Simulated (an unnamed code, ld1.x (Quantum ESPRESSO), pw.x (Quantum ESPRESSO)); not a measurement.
# Equation-of-state test of one RRKJ potential (silver)

* Element: silver (Ag)
* Generator: ld1.x (Quantum ESPRESSO) 7.5
* Type: norm-conserving RRKJ (Kleinman–Bylander form)
* Functional: PBEsol
* Relativity: scalar-relativistic
* Frozen core: [Kr]
* Valence charge: 11
* Reference configuration: 4d10 5s0.75 5p0.25
* Partial waves: 5p (bound): rc 3.10 bohr; 4d (bound): rc 1.60 bohr; 5s (bound): rc 2.50 bohr
* Local potential: the s channel
* Core correction: none
* rho0: 0.005

Atomic tests: cutoffs needed: 60 Ry and 70 Ry (the cutoffs (Ry, on a coarse ladder) from which the occupation-weighted sum of valence levels, in a spherical-Bessel basis at the reference potential, stays within 10 and 1 mRy of its value at 400 Ry); ghost test: no extra level below or beside the all-electron valence levels (p, d, s, f tested) (spherical-Bessel basis up to 400 Ry, 20 bohr box); largest excitation error: -534 meV (all-electron minus pseudo) for 4d8 5s0 5p0, out of 7 test configurations.

Crystal test: fcc Ag in pw.x 7.5, no spin, 14³ k-points, Fermi–Dirac smearing 0.01 Ry, cutoffs 85/340 Ry. The reference is all-electron LAPW (unnamed code) with the same functional, mesh and smearing; V0 and B0 come from Birch–Murnaghan fits to the pressures at five volumes. Errors are pseudo minus all-electron; Δ is the rms difference of the E(V) curves that follow from these fits, minima aligned, over ±6 % about the mean V0. Mesh and smearing are coarse, so the numbers serve the comparison and aren't converged zero-temperature values; the lattice is a test structure that the element need not adopt.

All-electron: a0 = 4.054 Å (V0 = 16.66 Å³/atom), B0 = 118.5 GPa.

How far does the potential miss the all-electron equation of state?

mean pressure error (GPa): +5.34; a0 (Å): 4.113; a0 error (%): +1.44; B0 error (%): -6.7; Δ (meV/atom): 18.3. The largest radius (3.10 bohr) exceeds half the bond length (2.71 bohr), so the spheres overlap, which is one possible source of error among others. This is a poor potential for the solid.

```tsv
V (Å³/atom)	P all-electron (GPa)	P pseudo (GPa)
15.891	6.42	12.94
16.309	2.69	8.54
16.727	-0.47	4.80
17.145	-3.13	1.62
17.563	-5.37	-1.07
```

At the middle volume, how do free energy and pressure move when the wave cutoff is lowered (ecutrho kept at four times it)?

```tsv
cutoff (Ry)	shift of F (meV/atom)	shift of P (GPa)
38	+7954.3	-345.73
51	+526.1	-42.13
68	+2.4	-0.11
```

The run at the middle volume (104 k-points, 7 iterations) took about 16 s on one core of a shared host (Neoverse-V1, 32 threads, 247 GiB, load 30).
